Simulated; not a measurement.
# Na2Te (antifluorite): equation of state and elastic constants, part 2 of 2

Aim: the bulk modulus of Na2Te (antifluorite) from energies at several volumes around the relaxed one, then the elastic tensor. This structure was made by substitution into a known type, so it needn't be the compound's stable form.

DFT PBEsol, scalar-relativistic, plane waves, PAW. Earlier steps stand in the parts before.

### Step 7. The elastic tensor from strained cells

Contents of input.yaml:

```yaml
crystal:
  lattice:
    - [0.0, 3.6250744687, 3.6250744687]
    - [3.6250744687, 0.0, 3.6250744687]
    - [3.6250744687, 3.6250744687, 0.0]
  atoms:
    - { symbol: Na, position: [0.25, 0.25, 0.25] }
    - { symbol: Na, position: [0.75, 0.75, 0.75] }
    - { symbol: Te, position: [0.0, 0.0, 0.0] }
basis:
  ecutwfc: 420
  ecutrho_ratio: 4
kpoints:
  mp_grid: { grid: [8, 8, 8] }
hamiltonian:
  xc: pbesol
scf:
  occupations: { method: gaussian, width: 0.05 }
output:
  forces: true
  stress: true
  eigenvalues: true
elastic:
  mode: relaxed_ion
  stencil: two_point
```

Standard output:

```text
Warning: RAYON_NUM_THREADS=4 ignored (pool sized by the plan → 4); use --threads N
Engine: dft, x86_64-unknown-linux-gnu
Pseudopotentials: kind: paw
Pseudopotential: Na, paw, valence charge 9, recommended cutoff 420 eV (normal), Na.paw
Pseudopotential: Te, paw, valence charge 16, recommended cutoff 420 eV (normal), Te.paw
Functional definition: PBEsol
  exchange = pbesol_x
  correlation = pbesol_c
Crystal: 3 atoms, lattice volume = 95.275 Å³
Basis set: ecut = 420 eV, 1837 PW (Γ), exchange–correlation on 72×72×72 points (8 copies of the dense FFT grid, shifted against one another)
Bands: 21, of which v1, the nominal top of the filled ones, is band 17 counted from 1 (16 counted from 0)
Symmetry: 48 space group operations
Space group: Fm-3m (ITA 225), of the structure as read, at distance tolerance 4.6e-5 Å
k-points: 29 of 512
Non-local potential: Na, projectors of the file, l = 0: 3, l = 1: 2, l = 2: 1
Non-local potential: Te, projectors of the file, l = 0: 2, l = 1: 2, l = 2: 2, l = 3: 2
PAW form: soft (Blöchl's): semilocal exchange-correlation on the pseudo side does not see the compensation charge
PAW frozen core: Na, regenerated for the run's functional, and the local potential with it (the file was generated under x = pbe(κ = 0.804, μ = 0.2195149727645171), c = pbe(β = 0.06672455060314922))
PAW frozen core: Te, regenerated for the run's functional, and the local potential with it (the file was generated under x = pbe(κ = 0.804, μ = 0.2195149727645171), c = pbe(β = 0.06672455060314922))
PAW one-centre angular grid: Na, 110 points (default); XC on 64 Gauss nodes
PAW one-centre angular grid: Te, 590 points (default); XC on 64 Gauss nodes
Initial density: superposition of atomic densities (neutral atoms: chi_scale 0, normalization atom), corrected by the library's trained network
Initial wavefunctions: pseudopotential atomic-orbital guess
Functional: x = pbesol(κ = 0.804, μ = 0.12345679012345678), c = pbesol(β = 0.046)
SCF iter   1: F=—  HF=-9855.964037 eV  |F-HF|=—  |Δ(HF+E_count)|=         —  Δρ=2.17e-3  dr2=4.69e-3  ethr=1.77e-3  ⟨swp⟩=6.0  Hψ=2872  notcnv=0
preconditioner: auto → none  [insulator: Δε(μ)=2.004 eV  Ē_g=8.106 eV  σ=0.050 eV  W_gap=1.00  n_scr=14 (ndim 8)  ℏωp=10.8 eV  f_vac=0.159  D(μ)=0.00/eV (n_scr^D=0)  ε∞_Penn≈2.8]
SCF iter   2: F=—  HF=-9855.960745 eV  |F-HF|=—  |Δ(HF+E_count)|=   3.29e-3  Δρ=7.14e-4  dr2=2.83e-4  ethr=1.38e-5  ⟨swp⟩=2.0  Hψ=1320  notcnv=0
SCF iter   3: F=—  HF=-9855.960813 eV  |F-HF|=—  |Δ(HF+E_count)|=   6.73e-5  Δρ=2.20e-4  dr2=3.76e-5  ethr=8.31e-7  ⟨swp⟩=2.2  Hψ=998  notcnv=0
SCF iter   4: F=—  HF=-9855.960868 eV  |F-HF|=—  |Δ(HF+E_count)|=   5.51e-5  Δρ=4.94e-5  dr2=1.61e-6  ethr=1.11e-7  ⟨swp⟩=2.0  Hψ=701  notcnv=0
SCF iter   5: F=—  HF=-9855.960864 eV  |F-HF|=—  |Δ(HF+E_count)|=   4.06e-6  Δρ=4.70e-6  dr2=4.27e-8  ethr=4.74e-9  ⟨swp⟩=2.0  Hψ=1067  notcnv=0
SCF iter   6: F=—  HF=-9855.960864 eV  |F-HF|=—  |Δ(HF+E_count)|=   1.40e-8  Δρ=1.69e-6  dr2=2.59e-9  ethr=1.26e-10  ⟨swp⟩=2.0  Hψ=1044  notcnv=0
SCF iter   7: F=—  HF=-9855.960864 eV  |F-HF|=—  |Δ(HF+E_count)|=   5.84e-9  Δρ=1.59e-7  dr2=2.17e-11  ethr=7.61e-12  ⟨swp⟩=2.0  Hψ=725  notcnv=0
SCF iter   8: F=—  HF=-9855.960864 eV  |F-HF|=—  |Δ(HF+E_count)|=  7.82e-11  Δρ=2.25e-8  dr2=3.26e-13  ethr=6.38e-14 (applied; sched 1.00e-12)  ⟨swp⟩=2.3  Hψ=1032  notcnv=0
SCF iter   9: F=-9855.960864 eV  HF=-9855.960864 eV  |F-HF|=3.64e-12  |Δ(HF+E_count)|=  1.82e-12  Δρ=1.66e-9  dr2=1.37e-15  ethr=1.00e-12  ⟨swp⟩=4.9  Hψ=2043  notcnv=0
SCF 1 converged in 9 iterations: F = -9855.960864 eV  dr2 = 1.37e-15
Crystal: 3 atoms, lattice volume = 95.085 Å³
Symmetry: 16 space group operations
k-points: 59 of 512
Initial density: handed on by an earlier stage of this run
Initial wavefunctions: those handed on with the density
iter 1 solved again at ethr=1.92e-8 eV; its pass at ethr=3.10e-3 eV (dr2=6.53e-6 eV) is discarded
SCF iter   1: F=—  HF=-9855.960820 eV  |F-HF|=—  |Δ(HF+E_count)|=         —  Δρ=6.65e-5  dr2=5.42e-6  ethr=1.92e-8  ⟨swp⟩=3.0  Hψ=7281  notcnv=0
preconditioner: auto → none  [insulator: Δε(μ)=2.016 eV  Ē_g=8.131 eV  σ=0.050 eV  W_gap=1.00  n_scr=14 (ndim 8)  ℏωp=10.8 eV  f_vac=0.154  D(μ)=0.00/eV (n_scr^D=0)  ε∞_Penn≈2.8]
SCF iter   2: F=—  HF=-9855.960854 eV  |F-HF|=—  |Δ(HF+E_count)|=   3.33e-5  Δρ=2.82e-5  dr2=8.00e-7  ethr=1.59e-8  ⟨swp⟩=2.8  Hψ=2155  notcnv=0
SCF iter   3: F=—  HF=-9855.960856 eV  |F-HF|=—  |Δ(HF+E_count)|=   2.04e-6  Δρ=1.32e-5  dr2=1.58e-7  ethr=2.35e-9  ⟨swp⟩=2.0  Hψ=1437  notcnv=0
SCF iter   4: F=—  HF=-9855.960856 eV  |F-HF|=—  |Δ(HF+E_count)|=   9.86e-8  Δρ=1.41e-6  dr2=1.49e-9  ethr=4.66e-10  ⟨swp⟩=2.0  Hψ=1423  notcnv=0
SCF iter   5: F=—  HF=-9855.960856 eV  |F-HF|=—  |Δ(HF+E_count)|=  2.07e-10  Δρ=3.18e-7  dr2=7.32e-11  ethr=4.38e-12  ⟨swp⟩=2.0  Hψ=2242  notcnv=0
SCF iter   6: F=—  HF=-9855.960856 eV  |F-HF|=—  |Δ(HF+E_count)|=  1.16e-10  Δρ=5.28e-8  dr2=1.60e-12  ethr=2.15e-13 (applied; sched 1.00e-12)  ⟨swp⟩=2.1  Hψ=1582  notcnv=0
SCF iter   7: F=-9855.960856 eV  HF=-9855.960856 eV  |F-HF|=7.28e-12  |Δ(HF+E_count)|=    0.00e0  Δρ=5.56e-9  dr2=2.42e-14  ethr=1.00e-12  ⟨swp⟩=5.4  Hψ=4735  notcnv=0
SCF 2 converged in 7 iterations: F = -9855.960856 eV  dr2 = 2.42e-14
Crystal: 3 atoms, lattice volume = 95.466 Å³
Basis set: ecut = 420 eV, 1853 PW (Γ), exchange–correlation on 72×72×72 points (8 copies of the dense FFT grid, shifted against one another)
iter 1 solved again at ethr=2.32e-9 eV; its pass at ethr=3.10e-3 eV (dr2=7.89e-7 eV) is discarded
SCF iter   1: F=—  HF=-9855.960179 eV  |F-HF|=—  |Δ(HF+E_count)|=         —  Δρ=1.37e-4  dr2=7.72e-7  ethr=2.32e-9  ⟨swp⟩=2.0  Hψ=5978  notcnv=0
preconditioner: auto → none  [insulator: Δε(μ)=2.012 eV  Ē_g=8.119 eV  σ=0.050 eV  W_gap=1.00  n_scr=14 (ndim 8)  ℏωp=10.7 eV  f_vac=0.154  D(μ)=0.00/eV (n_scr^D=0)  ε∞_Penn≈2.8]
SCF iter   2: F=—  HF=-9855.960654 eV  |F-HF|=—  |Δ(HF+E_count)|=   4.75e-4  Δρ=6.86e-5  dr2=2.06e-7  ethr=2.27e-9  ⟨swp⟩=2.8  Hψ=1549  notcnv=0
SCF iter   3: F=—  HF=-9855.960754 eV  |F-HF|=—  |Δ(HF+E_count)|=   9.98e-5  Δρ=3.79e-5  dr2=5.72e-8  ethr=6.05e-10  ⟨swp⟩=2.3  Hψ=1491  notcnv=0
SCF iter   4: F=—  HF=-9855.960791 eV  |F-HF|=—  |Δ(HF+E_count)|=   3.67e-5  Δρ=5.93e-6  dr2=5.07e-9  ethr=1.68e-10  ⟨swp⟩=2.2  Hψ=1477  notcnv=0
SCF iter   5: F=—  HF=-9855.960791 eV  |F-HF|=—  |Δ(HF+E_count)|=   7.88e-7  Δρ=2.56e-7  dr2=6.41e-11  ethr=1.49e-11  ⟨swp⟩=3.0  Hψ=2119  notcnv=0
SCF iter   6: F=—  HF=-9855.960791 eV  |F-HF|=—  |Δ(HF+E_count)|=  4.38e-10  Δρ=7.24e-8  dr2=1.26e-11  ethr=1.89e-13 (applied; sched 1.00e-12)  ⟨swp⟩=2.4  Hψ=2254  notcnv=0
SCF iter   7: F=—  HF=-9855.960791 eV  |F-HF|=—  |Δ(HF+E_count)|=  1.82e-11  Δρ=2.61e-8  dr2=2.27e-12  ethr=3.71e-14 (applied; sched 1.00e-12)  ⟨swp⟩=2.0  Hψ=1428  notcnv=0
SCF iter   8: F=-9855.960791 eV  HF=-9855.960791 eV  |F-HF|=1.82e-12  |Δ(HF+E_count)|=  5.46e-12  Δρ=2.88e-9  dr2=2.59e-14  ethr=1.00e-12  ⟨swp⟩=3.5  Hψ=4587  notcnv=0
SCF 3 converged in 8 iterations: F = -9855.960791 eV  dr2 = 2.59e-14
Symmetry: 8 space group operations
k-points: 95 of 512
Initial wavefunctions: pseudopotential atomic-orbital guess (no wavefunctions were taken with the density)
iter 1 solved again at ethr=3.53e-6 eV; its pass at ethr=3.10e-3 eV (dr2=1.20e-3 eV) is discarded
SCF iter   1: F=—  HF=-9855.961257 eV  |F-HF|=—  |Δ(HF+E_count)|=         —  Δρ=1.61e-3  dr2=1.14e-3  ethr=3.53e-6  ⟨swp⟩=2.2  Hψ=13828  notcnv=0
preconditioner: auto → none  [insulator: Δε(μ)=2.004 eV  Ē_g=8.125 eV  σ=0.050 eV  W_gap=1.00  n_scr=14 (ndim 8)  ℏωp=10.8 eV  f_vac=0.155  D(μ)=0.00/eV (n_scr^D=0)  ε∞_Penn≈2.8]
SCF iter   2: F=—  HF=-9855.960865 eV  |F-HF|=—  |Δ(HF+E_count)|=   3.92e-4  Δρ=7.39e-4  dr2=1.74e-4  ethr=3.37e-6  ⟨swp⟩=2.0  Hψ=2361  notcnv=0
SCF iter   3: F=—  HF=-9855.960813 eV  |F-HF|=—  |Δ(HF+E_count)|=   5.15e-5  Δρ=9.15e-5  dr2=2.14e-6  ethr=5.13e-7  ⟨swp⟩=2.0  Hψ=3325  notcnv=0
SCF iter   4: F=—  HF=-9855.960847 eV  |F-HF|=—  |Δ(HF+E_count)|=   3.38e-5  Δρ=6.17e-6  dr2=2.49e-8  ethr=6.28e-9  ⟨swp⟩=2.9  Hψ=3461  notcnv=0
SCF iter   5: F=—  HF=-9855.960847 eV  |F-HF|=—  |Δ(HF+E_count)|=   7.66e-9  Δρ=1.62e-6  dr2=2.84e-9  ethr=7.33e-11  ⟨swp⟩=2.0  Hψ=3610  notcnv=0
SCF iter   6: F=—  HF=-9855.960847 eV  |F-HF|=—  |Δ(HF+E_count)|=  7.55e-10  Δρ=8.88e-7  dr2=3.46e-10  ethr=8.37e-12  ⟨swp⟩=2.0  Hψ=3370  notcnv=0
SCF iter   7: F=—  HF=-9855.960847 eV  |F-HF|=—  |Δ(HF+E_count)|=  1.87e-10  Δρ=2.21e-7  dr2=2.38e-11  ethr=1.02e-12  ⟨swp⟩=2.0  Hψ=3230  notcnv=0
SCF iter   8: F=—  HF=-9855.960847 eV  |F-HF|=—  |Δ(HF+E_count)|=  7.28e-12  Δρ=2.56e-8  dr2=3.63e-13  ethr=7.01e-14 (applied; sched 1.00e-12)  ⟨swp⟩=2.0  Hψ=3563  notcnv=0
SCF iter   9: F=-9855.960847 eV  HF=-9855.960847 eV  |F-HF|=0.00e0  |Δ(HF+E_count)|=  3.64e-12  Δρ=1.78e-9  dr2=2.79e-15  ethr=1.00e-12  ⟨swp⟩=4.9  Hψ=7427  notcnv=0
SCF 4 converged in 9 iterations: F = -9855.960847 eV  dr2 = 2.79e-15
relax step   1: F+E_penalty+E_count = -9855.96084702 eV  Δ(F+E_penalty+E_count) = +0.000e0 eV  max|allowed force component| = 2.909e-3 eV/Å  Δτ_max = 0.0000 Å  (9 SCF iters, accepted)
[... 10 lines left out ...]
relax step   2: F+E_penalty+E_count = -9855.96085005 eV  Δ(F+E_penalty+E_count) = -3.040e-6 eV  max|allowed force component| = 1.494e-3 eV/Å  Δτ_max = 0.0007 Å  (7 SCF iters, accepted)
[... 8 lines left out ...]
relax step   3: F+E_penalty+E_count = -9855.96085114 eV  Δ(F+E_penalty+E_count) = -1.089e-6 eV  max|allowed force component| = 1.226e-8 eV/Å  Δτ_max = 0.0007 Å  (7 SCF iters, accepted)
[... 22 lines left out ...]
relax step   1: F+E_penalty+E_count = -9855.96084702 eV  Δ(F+E_penalty+E_count) = +0.000e0 eV  max|allowed force component| = 2.909e-3 eV/Å  Δτ_max = 0.0000 Å  (9 SCF iters, accepted)
[... 9 lines left out ...]
relax step   2: F+E_penalty+E_count = -9855.96085114 eV  Δ(F+E_penalty+E_count) = -4.129e-6 eV  max|allowed force component| = 3.166e-8 eV/Å  Δτ_max = 0.0014 Å  (7 SCF iters, accepted)
iter 1 solved again at ethr=1.00e-12 eV; its pass at ethr=3.10e-3 eV (dr2=2.77e-10 eV) is discarded
SCF iter   1: F=—  HF=-9855.960817 eV  |F-HF|=—  |Δ(HF+E_count)|=         —  Δρ=6.80e-7  dr2=3.02e-10  ethr=1.00e-12  ⟨swp⟩=2.0  Hψ=10650  notcnv=0
SCF iter   2: F=—  HF=-9855.960851 eV  |F-HF|=—  |Δ(HF+E_count)|=   3.40e-5  Δρ=4.08e-7  dr2=2.47e-10  ethr=8.89e-13 (applied; sched 1.00e-12)  ⟨swp⟩=3.0  Hψ=3985  notcnv=0
SCF iter   3: F=—  HF=-9855.960851 eV  |F-HF|=—  |Δ(HF+E_count)|=  2.18e-11  Δρ=2.44e-7  dr2=5.65e-11  ethr=7.26e-13 (applied; sched 1.00e-12)  ⟨swp⟩=2.0  Hψ=2246  notcnv=0
SCF iter   4: F=—  HF=-9855.960851 eV  |F-HF|=—  |Δ(HF+E_count)|=  2.36e-11  Δρ=1.55e-7  dr2=1.58e-11  ethr=1.66e-13 (applied; sched 1.00e-12)  ⟨swp⟩=2.0  Hψ=2247  notcnv=0
SCF iter   5: F=—  HF=-9855.960851 eV  |F-HF|=—  |Δ(HF+E_count)|=  1.09e-11  Δρ=1.10e-7  dr2=7.92e-12  ethr=4.65e-14 (applied; sched 1.00e-12)  ⟨swp⟩=1.0  Hψ=1995  notcnv=0
SCF iter   6: F=—  HF=-9855.960851 eV  |F-HF|=—  |Δ(HF+E_count)|=  1.09e-11  Δρ=8.61e-8  dr2=4.84e-12  ethr=2.33e-14 (applied; sched 1.00e-12)  ⟨swp⟩=1.0  Hψ=1995  notcnv=0
SCF iter   7: F=—  HF=-9855.960851 eV  |F-HF|=—  |Δ(HF+E_count)|=  1.82e-12  Δρ=4.79e-8  dr2=1.47e-12  ethr=1.42e-14 (applied; sched 1.00e-12)  ⟨swp⟩=1.9  Hψ=2167  notcnv=0
SCF iter   8: F=—  HF=-9855.960851 eV  |F-HF|=—  |Δ(HF+E_count)|=  3.64e-12  Δρ=2.71e-8  dr2=4.74e-13  ethr=4.34e-15 (applied; sched 1.00e-12)  ⟨swp⟩=1.9  Hψ=2132  notcnv=0
SCF iter   9: F=-9855.960851 eV  HF=-9855.960851 eV  |F-HF|=0.00e0  |Δ(HF+E_count)|=  3.64e-12  Δρ=9.30e-9  dr2=5.56e-14  ethr=1.00e-12  ⟨swp⟩=3.0  Hψ=7144  notcnv=0
SCF 10 converged in 9 iterations: F = -9855.960851 eV  dr2 = 5.56e-14
SCF converged after 9 iterations
Free energy (F): -9855.960864 eV
Harris-Foulkes:  -9855.960864 eV  (|F-HF|=3.64e-12)
Internal energy: -9855.960864 eV  (E = F + TS)
E sigma→0 (E₀):  -9855.960864 eV
Fermi energy:    3.837993 eV
--- Per-component energies (eV) ---
  E_band       = -748.366952
  E_kinetic    = 423.377370
  E_local      = -4315.825491  (includes V_loc(G=0)·N_el)
  E_nonlocal   = -75.430806
  E_hartree    = 1941.601191
  E_xc         = -200.654005
  E_vxc        = -204.181247  (∫ρ·V_xc dr)
  E_paw        = -5092.323591  (= ΣΔE_a)
  E_vpaw       = -459.508864  (= ΣTr[D̂ρ^β])
  E_aug_tail   = -0.000296  (compensation charges beyond the density's cutoff)
  E_ewald      = -2537.189437
  E_core_change = 0.484203  (= ΣΔE_core)
  E_smearing   = -0.000000  (= −TS)
  E_closure    = 0.000000  (closes the sum)
  Σ components = -9855.960864   (vs F -9855.960864, Δ=0.00e0)
--- Forces (eV/Å), atoms counted from 1 ---
  atom   1  Na     0.00000000     0.00000000     0.00000000
  atom   2  Na     0.00000000    -0.00000000    -0.00000000
  atom   3  Te    -0.00000000     0.00000000    -0.00000000
  max |Σ_I F_I| component: 1.16e-17 eV/Å
--- Stress (GPa, compression-positive) ---
       -0.027081       0.000000       0.000000
        0.000000      -0.027081       0.000000
       -0.000000      -0.000000      -0.027081
  P = ⅓ Tr σ = -0.0271 GPa (-0.271 kbar)
--- Band table (eV; the first three rows and the last of 29) ---
  k-point 0: bands = ["-47.8637", "-47.8607", "-31.7303", "-31.7303", "-31.7303", "-31.7237", "-31.7237", "-19.9591", "-19.9591", "-19.9591", "-19.9386", "-19.9386", "-19.9386", "-6.4034", "2.8296", "2.8296", "2.8296", "4.8450", "8.5590", "8.5590", "8.5590"]
  k-point 1: bands = ["-47.8636", "-47.8608", "-31.7303", "-31.7303", "-31.7302", "-31.7237", "-31.7237", "-19.9587", "-19.9584", "-19.9584", "-19.9397", "-19.9394", "-19.9394", "-6.3705", "2.3832", "2.7980", "2.7980", "5.3394", "8.4239", "8.6749", "8.6749"]
  k-point 2: bands = ["-47.8632", "-47.8611", "-31.7302", "-31.7302", "-31.7302", "-31.7237", "-31.7237", "-19.9572", "-19.9563", "-19.9563", "-19.9426", "-19.9417", "-19.9417", "-6.2886", "1.6762", "2.7253", "2.7253", "6.0307", "8.3980", "8.6581", "8.6581"]
  k-point 28: bands = ["-47.8621", "-47.8621", "-31.7301", "-31.7301", "-31.7301", "-31.7237", "-31.7236", "-19.9669", "-19.9650", "-19.9496", "-19.9496", "-19.9346", "-19.9345", "-6.0877", "1.5870", "1.5870", "2.0783", "6.8641", "8.5209", "8.5769", "8.5769"]
--- Elastic constants: 2 strain directions × 2 members + reference (group order 48) ---
  dense FFT box of the reference and of every strained cell: 36×36×36
  strains applied: 11, 23; error gains: componentwise 1.00 (the most a stress slope's error grows in a printed constant), spectral 1.73 (1 for all six strains in a standard setting)
  C = ∂σ_k/∂η_j (tension-positive GPa; Voigt order 11 22 33 23 13 12):
        34.170     13.041     13.041     -0.000      0.000      0.000
        13.041     34.170     13.041      0.000     -0.000     -0.000
        13.041     13.041     34.170      0.000     -0.000     -0.000
         0.000      0.000      0.000     11.933     -0.000     -0.000
         0.000     -0.000     -0.000      0.000     11.933     -0.000
         0.000     -0.000      0.000     -0.000      0.000     11.933
  reference stress σ⁰ (GPa):      0.027      0.027      0.027      0.000      0.000     -0.000
  C* (energy form; C + prestress term) asymmetry max|C*_kj − C*_jk| = 5.329e-15 GPa — a small one proves nothing (zero by symmetry where the batch's group is 432, −43m or m−3m); a large one is finite-difference/SCF noise where every solve meets its electron count
  moduli (Voigt/Reuss/Hill, GPa): K = 20.08/20.08/20.08   G = 11.39/11.34/11.37   E = 28.68   ν = 0.262
  mechanically stable: yes (min eigenvalue of sym C = 11.93 GPa)
  strain η (Voigt 11):  stress-route row diagonal C_11 = 34.17 GPa, energy-path curvature d²(F+E_count+ΔE)/dδ²/Ω₀ = 34.23 GPa
         δ    σ_11 (GPa)             F (eV)   n_scf  n_hpsi   n_pw
    -2.000e-3      -0.0414       -9855.9608559       7   21797   1880   relax 0 steps, max|allowed force component| 2.72e-17 eV/Å
     2.000e-3       0.0952       -9855.9607914       8   21825   1892   relax 0 steps, max|allowed force component| 2.83e-17 eV/Å
  strain η (Voigt 23):  stress-route row diagonal C_44 = 11.93 GPa, energy-path curvature d²(F+E_count+ΔE)/dδ²/Ω₀ = 11.88 GPa
         δ    σ_23 (GPa)             F (eV)   n_scf  n_hpsi   n_pw
    -2.000e-3      -0.0239       -9855.9608511       9   36086   1880   relax 3 steps, max|allowed force component| 1.23e-8 eV/Å
     2.000e-3       0.0239       -9855.9608511       9   36075   1880   relax 2 steps, max|allowed force component| 3.17e-8 eV/Å
```

Wall time 10 s (4 threads of an x86-64 CPU, shared host); peak memory 0.58 GiB.

This gives: volume 31.758 Å³/atom, pressure -0.03 GPa, gap on the mesh 2.02 eV.

C in GPa, rows and columns xx, yy, zz, yz, xz, xy:

```
34.2 13.0 13.0  0.0  0.0  0.0
13.0 34.2 13.0  0.0  0.0  0.0
13.0 13.0 34.2  0.0  0.0  0.0
 0.0  0.0  0.0 11.9  0.0  0.0
 0.0  0.0  0.0  0.0 11.9  0.0
 0.0  0.0  0.0  0.0  0.0 11.9
```

```
modulus (GPa)  Voigt  Reuss  Hill
         bulk   20.1   20.1  20.1
        shear   11.4   11.3  11.4
```

Young's modulus along Cartesian directions: [100] 27, [010] 27, [001] 27, [110] 29, [101] 29, [011] 29, [111] 30 GPa.

### Step 8. What came out

The summary covers parts 1 to 2.

| quantity | value |
| --- | --- |
| V0 | 31.716 Å³/atom |
| B0 | 20 GPa |
| B0′ | 4.3 |
| scatter of the fit | 0.000 meV/atom |
| C11, C12, C44 | 34, 13, 12 GPa |
| K, G, E (Hill) | 20, 11, 29 GPa |
| Poisson's ratio | 0.26 |

The fitted minimum lies at 31.72 Å³/atom, and the bulk modulus is 20 GPa, which is soft. One per cent of compression takes about 0.20 GPa. The gap on the mesh shrinks from 2.12 to 1.92 eV as the cell expands over this range. All eigenvalues of the tensor are positive, so the cell is mechanically stable. K/G = 1.77 lies over Pugh's 1.75, an empirical mark of ductile behaviour drawn from metals, and the universal anisotropy index of 0.02 is close to the isotropic zero. The tensor's bulk modulus (Hill average) differs from the fitted one by -1 %. These are values at 0 K without zero-point motion.
